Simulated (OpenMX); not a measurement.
## MnSi in OpenMX: the effect of starting spin order

Crystal: MnSi.

```
CELL_PARAMETERS angstrom
3.07218 0.00000 0.00000
0.00000 3.07218 0.00000
0.00000 0.00000 3.07218
ATOMIC_POSITIONS crystal
Mn 0.00000 0.00000 0.00000
Si 0.50000 0.50000 0.50000
```

The cell was built by a generator and needn't be a form met in nature.

Alike in all runs:

```yaml
Program: OpenMX 3.8.5
Task: single point
Functional: PBE
Potentials_or_basis: OpenMX 2013 PBE set, Mn6.0-s3p2d2, Si7.0-s2p2d1, grid cutoff 400 Ry
k_mesh: 7 × 7 × 7
Occupations: fermi-dirac, width 0.05 eV
```

| starting spin order | spin | starting moments | energy over the lowest run (meV/atom) | pressure (GPa) | final net moment (μB) | final largest site moment (μB) |
| --- | --- | --- | --- | --- | --- | --- |
| fm | collinear spin, ferromagnetic start | [4.0, 0.0] μB | 0.0 | -15.6 | 2.55 | 2.83 |
| ferromagnetic start, larger moments | collinear spin, ferromagnetic start | [5.5, 0.0] μB | 0.0 | -15.6 | 2.55 | 2.83 |
| nm | collinear spin, zero start | [0.0, 0.0] μB | ? | ? | ? | ? |

Question: What does the run with starting spin order nm give?

Answer: Energy over the lowest run 61.2 meV/atom; pressure -32.1 GPa; final net moment 0.00 μB; final largest site moment 0.00 μB.

Caveats: the basis of atomic orbitals isn't converged, which shifts pressures, moduli and gaps; the pressure on the cell as given is tens of GPa (some runs).

Timing: 3 timed runs behind this (PBE single point; inputs of 2 atoms) took 90 s to 1.7 min of wall time each, on one thread of Arm Neoverse V2. Launch command: `openmx MnSi.dat -nt 1 > MnSi.std`. The hosts were shared with other jobs, which can slow a run.
